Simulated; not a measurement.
Two states of VO

```xyz
4
Lattice="4.2995 2.1498 2.1498 2.1498 4.2995 2.1498 2.1498 2.1498 4.2995" Properties=species:S:1:pos:R:3 pbc="T T T"
V     0.0000    0.0000    0.0000
V     4.2995    4.2995    4.2995
O     2.1498    2.1498    2.1498
O     6.4493    6.4493    6.4493
```

The numbers come from plane-wave PAW DFT: r2SCAN, with U_eff = 2.44 eV on V d (all-electron-ortho-atomic projectors), 500 eV, 7×7×7 Γ-centred k points, fermi-dirac occupations (width 0.1 eV). Nothing was relaxed.

State A: V1 up, V2 up (collinear spin). State B: V1 up, V2 down (collinear spin).

Q: Which state is lower, and how do they differ?

A: State B is lower by 116.7 meV an atom at zero smearing.

```csv
state,free energy (meV/atom),largest moment in a small sphere (μB),net moment (μB/cell),gap on mesh (eV),pressure (GPa),largest force (eV/Å)
A,116.7,2.30,6.00,1.69,16.3,0.00
B,0.0,2.26,0.00,2.94,10.1,0.00
```

Origin: a known structure type with other elements, at an estimated volume, so it need not be a known compound. Caveats: atoms or cell far from equilibrium; an odd or shifted mesh can miss the band edges, so this level's true gap may be smaller.

Timing: of two timed runs behind this (inputs of 4 atoms), the shorter took 26 s of wall time and the longer 29 s, on one thread (processor not recorded). The program was a development build.
